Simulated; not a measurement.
Input

```yaml
crystal:
  lattice:
    - [-1.5495321012, 1.2695095886, 1.1331984584]
    - [1.2695095886, -1.5495321012, 1.1331984584]
    - [2.7848349215, 2.7848349215, -1.6460602031]
  atoms:
    - { symbol: Be, position: [0.9583748408, 0.0416251592, 0.0] }
    - { symbol: Be, position: [0.7916251592, 0.2083748408, 0.5] }
hamiltonian:
  xc: blyp
  pseudopotentials:
    kind: paw
    paw:
      Be: "pseudopotentials/Be.paw"
basis:
  ecutwfc: 420
  fft_grid_basis: typed
kpoints:
  mp_grid: { grid: [20, 20, 10], shift: [0, 0, 0] }
magnetization:
  spin_polarized: false
scf:
  occupations: { method: fermi_dirac, width: 0.1 }
  lower_state_search: "off"
output:
  stress: true
```

and its output:

```
Engine: dft, aarch64-unknown-linux-gnu
Pseudopotentials: kind: paw
Pseudopotential: Be, paw, valence charge 2, recommended cutoff 420 eV (normal) 
Functional definition: BLYP
  parameter beta = 0.0042
  parameter a = 0.04918
  parameter b = 0.132
  parameter c = 0.2533
  parameter d = 0.349
  exchange = b88_x(beta = beta)
  correlation = lyp_c(a = a, b = b, c = c, d = d)
Crystal: 2 atoms, lattice volume = 16.493 Å³
Basis set: ecut = 420 eV, 313 PW (Γ), exchange–correlation on 32×32×60 points (8 copies of the dense FFT grid, shifted against one another)
Bands: 6, of which v1, the nominal top of the filled ones, is band 2 counted from 1 (1 counted from 0)
Symmetry: 4 space group operations
Space group: C2/c (ITA 15), of the structure as read, at distance tolerance 2.5e-5 Å
k-points: 1062 of 4000
Non-local potential: Be, projectors of the file, l = 0: 2, l = 1: 2, l = 2: 1
PAW form: soft (Blöchl's): semilocal exchange-correlation on the pseudo side does not see the compensation charge
PAW frozen core: Be, regenerated for the run's functional, and the local potential with it (the file was generated under x = pbe(κ = 0.804, μ = 0.2195149727645171), c = pbe(β = 0.06672455060314922))
PAW one-centre angular grid: Be, 110 points (default); XC on 64 Gauss nodes
Initial density: superposition of atomic densities (neutral atoms: chi_scale 0, normalization atom), corrected by the library's trained network
Initial wavefunctions: pseudopotential atomic-orbital guess
Functional: x = b88, c = lyp
SCF iter   1: F=—  HF=-185.749515 eV  |F-HF|=—  |Δ(HF+E_count)|=         —  Δρ=3.61e-3  dr2=1.76e-3  ethr=1.77e-3  ⟨swp⟩=5.4  Hψ=57231  notcnv=0
SCF iter   2: F=—  HF=-185.749301 eV  |F-HF|=—  |Δ(HF+E_count)|=   2.14e-4  Δρ=2.33e-3  dr2=7.48e-4  ethr=4.40e-5  ⟨swp⟩=1.0  Hψ=14873  notcnv=0
SCF iter   3: F=—  HF=-185.749299 eV  |F-HF|=—  |Δ(HF+E_count)|=   1.86e-6  Δρ=1.23e-4  dr2=1.71e-6  ethr=1.87e-5  ⟨swp⟩=1.0  Hψ=6372  notcnv=0
SCF iter   4: F=—  HF=-185.749287 eV  |F-HF|=—  |Δ(HF+E_count)|=   1.21e-5  Δρ=1.36e-5  dr2=1.80e-8  ethr=4.27e-8  ⟨swp⟩=2.0  Hψ=8519  notcnv=0
iter 5 did not close the SCF: its close was put off for the readings that it lacked (scf_convergence_deferred on its scf_iter line)
SCF iter   5: F=-185.749287 eV  HF=-185.749287 eV  |F-HF|=2.14e-9  |Δ(HF+E_count)|=   1.66e-8  Δρ=3.61e-6  dr2=1.09e-9  ethr=4.49e-10  ⟨swp⟩=2.0  Hψ=8505  notcnv=0
SCF iter   6: F=-185.749287 eV  HF=-185.749287 eV  |F-HF|=2.30e-12  |Δ(HF+E_count)|=   2.46e-9  Δρ=9.37e-8  dr2=5.27e-13  ethr=2.73e-11  ⟨swp⟩=1.0  Hψ=18075  notcnv=0
SCF 1 converged in 6 iterations: F = -185.749287 eV  dr2 = 5.27e-13
SCF converged after 6 iterations
Free energy (F): -185.749287 eV
Harris-Foulkes:  -185.749287 eV  (|F-HF|=2.30e-12)
Internal energy: -185.745085 eV  (E = F + TS)
E sigma→0 (E₀):  -185.747186 eV
Entropy (-TS):   -0.004203 eV (-2.101 meV/atom)
Fermi energy:    8.107554 eV
--- Per-component energies (eV) ---
  E_band       = 13.101081
  E_kinetic    = 41.231619
  E_local      = 4.561069  (includes V_loc(G=0)·N_el)
  E_nonlocal   = 9.301658
  E_hartree    = 0.091283
  E_xc         = -37.424765
  E_vxc        = -38.959266  (∫ρ·V_xc dr)
  E_paw        = -121.188778  (= ΣΔE_a)
  E_vpaw       = -3.216565  (= ΣTr[D̂ρ^β])
  E_aug_tail   = -0.000001  (compensation charges beyond the density's cutoff)
  E_ewald      = -82.317020
  E_core_change = -0.000150  (= ΣΔE_core)
  E_smearing   = -0.004203  (= −TS)
  E_closure    = 0.000000  (closes the sum)
  Σ components = -185.749287   (vs F -185.749287, Δ=0.00e0)
--- Stress (GPa, compression-positive) ---
       -4.539422      -0.511964      -0.162652
       -0.511964      -4.539422      -0.162652
       -0.162652      -0.162652      -4.126705
  P = ⅓ Tr σ = -4.4018 GPa (-44.018 kbar)
```

Command:

```sh
dft run input.yaml --threads 2 --pin off --max-ram 5120MiB --backend cpu --events-out ev --progress --plain --runs-dir out
```

On 2 threads of Arm Neoverse V1 (shared host) this took about 4.9 s of wall time and 9.6 s of CPU time.
